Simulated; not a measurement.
What strain does to AlP (zincblende)

AlP (zincblende), relaxed with r2SCAN in a plane-wave code. It is cubic, F-43m (No. 216); conventional cell a = 5.479 Å, 20.55 Å³ an atom. Al has 4 P at 2.37 Å; P has 4 Al at 2.37 Å.

The axes x, y and z are those of this cell:
```yaml
crystal:
  lattice:
    - [0.00000, 2.73926, 2.73926]
    - [2.73926, 0.00000, 2.73926]
    - [2.73926, 2.73926, 0.00000]
  atoms:
    - { symbol: Al, position: [0.00000, 0.00000, 0.00000] }
    - { symbol: P, position: [0.25000, 0.25000, 0.25000] }
```

Unstrained: PBE gives an indirect gap of 1.602 eV, from Γ to X; the least direct gap is 3.221 eV at Γ. With r2SCAN the valence top lies at Γ and the conduction bottom at X, 1.927 eV higher; the smallest vertical gap, at Γ, is 3.908 eV. HSE06 gives an indirect gap of 2.285 eV, from Γ to X; the least direct gap is 4.157 eV at Γ. Meshes: PBE 8×8×8, r2SCAN 8×8×8, HSE06 6×6×6. Strains are changes of length per length. After each strain the atoms were relaxed again with r2SCAN within the symmetry that the strain leaves, so tilts or polar shifts that break it weren't tested; points keep the names that they have in the unstrained zone. Calculated for a static, non-magnetic cell.

Changes of the least gap in eV (an overlap counts as a negative gap):

| strain | volume change (%) | space group | PBE | r2SCAN | HSE06 | energy rise, r2SCAN (meV/atom) |
| --- | --- | --- | --- | --- | --- | --- |
| epitaxial -0.87 % in the plane normal to [111], free normal strain +0.46 % | -1.3 | R3m | -0.069 | -0.069 | -0.069 | 2.0 |
| uniaxial -0.65 % along [111] | -0.6 | R3m | -0.050 | -0.051 | -0.050 | 0.5 |
| isotropic +5.38 % on every length | +17.0 | F-43m | +0.261 | +0.232 | +0.245 | 128.3 |

Epitaxial -0.87 % in the plane normal to [111], free normal strain +0.46 %. HSE06: the gap goes from 2.285 to 2.216 eV (-0.069 eV); with r2SCAN the top three valence levels at Γ, degenerate before, become 2+1 from the top over 119 meV. Stress change with r2SCAN, compression positive: xx +1.20, yy +1.20, zz +1.20, xy -0.60, xz -0.60, yz -0.60 GPa.

Uniaxial -0.65 % along [111], other directions held. HSE06: the gap goes from 2.285 to 2.235 eV (-0.050 eV); with r2SCAN the top three valence levels at Γ, degenerate before, become 1+2 from the top over 56 meV. Stress change with r2SCAN, compression positive: xx +0.60, yy +0.60, zz +0.60, xy +0.29, xz +0.29, yz +0.29 GPa.

Isotropic +5.38 % on every length. HSE06: the gap goes from 2.285 to 2.530 eV (+0.245 eV). Stress change with r2SCAN, compression positive: xx -10.26, yy -10.26, zz -10.26 GPa. For HSE06, dE_g/d ln V = 1.6 eV over this step.

The meshes of the hybrids are coarse, so their gaps aren't converged to the digits shown.

The splittings at Γ are without spin-orbit coupling, which regroups them where it is of like size or larger.

Wall times with 2 atoms in the input: PBE single point (4 runs), 0.7 to 1.9 s each on 2 to 4 threads; r2SCAN single point (4 runs), 1.4 to 3.8 s each on 2 to 4 threads; HSE06 single point (4 runs), 13 to 38 s each on 2 to 4 threads, plus one NVIDIA H100 GPU for one of the runs. They ran on 2 to 4 threads of AMD EPYC 7R13 (Zen 3), where recorded, plus one NVIDIA H100 GPU for one of the runs. This isn't a like-for-like benchmark. Some hosts were shared, and the program was a development build.
